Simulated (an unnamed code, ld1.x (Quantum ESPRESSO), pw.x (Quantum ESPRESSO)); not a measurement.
## From atom to crystal: RRKJ potential for carbon (C)

C, norm-conserving RRKJ (Kleinman–Bylander form), made with ld1.x (Quantum ESPRESSO) 7.5 (PBEsol, scalar-relativistic). Core [He], reference 2s2 2p2. Waves: 2p (bound): rc 1.85 bohr; 3d channel at 0.45 Ry: rc 1.50 bohr; 2s (bound): rc 0.90 bohr. Local part: the s channel. Core correction: Bessel-smoothed model core inside 0.70 bohr.

Atomic tests: cutoffs needed: 45 Ry and 110 Ry (the cutoffs (Ry, on a coarse ladder) from which the occupation-weighted sum of valence levels, in a spherical-Bessel basis at the reference potential, stays within 10 and 1 mRy of its value at 400 Ry); ghost test: no extra level below or beside the all-electron valence levels (p, d, s, f tested) (spherical-Bessel basis up to 400 Ry, 20 bohr box); largest excitation error: +503 meV (all-electron minus pseudo) for 2s1 2p0, out of 7 test configurations.

Crystal test: fcc C in pw.x 7.5, no spin, 18³ k-points, Fermi–Dirac smearing 0.01 Ry, cutoffs 135/540 Ry. The reference is all-electron LAPW (unnamed code) with the same functional, mesh and smearing; V0 and B0 come from Birch–Murnaghan fits to the pressures at five volumes. Errors are pseudo minus all-electron; Δ is the rms difference of the E(V) curves that follow from these fits, minima aligned, over ±6 % about the mean V0. Mesh and smearing are coarse, so the numbers serve the comparison and aren't converged zero-temperature values; the lattice is a test structure that the element need not adopt.

All-electron: a0 = 3.037 Å (V0 = 7.00 Å³/atom), B0 = 172.8 GPa.

**Question.** How far does the potential miss the all-electron equation of state?

**Answer.** mean pressure error (GPa): +0.80; a0 (Å): 3.041; a0 error (%): +0.16; B0 error (%): -1.5; Δ (meV/atom): 1.2.

```tsv
V (Å³/atom)	P all-electron (GPa)	P pseudo (GPa)
6.796	5.38	6.19
6.975	0.61	1.43
7.154	-3.62	-2.82
7.333	-7.38	-6.59
7.512	-10.73	-9.95
```

**Question.** At the middle volume, how do free energy and pressure move when the wave cutoff is lowered (ecutrho kept at four times it)?

**Answer.**

```csv
cutoff (Ry),shift of F (meV/atom),shift of P (GPa)
61,+102.2,-2.75
81,+38.6,-3.30
108,+2.1,-0.48
```

The run at the middle volume (195 k-points, 5 iterations) took about 15 s on one core of a shared host (Neoverse-V1, 32 threads, 247 GiB, load 13).
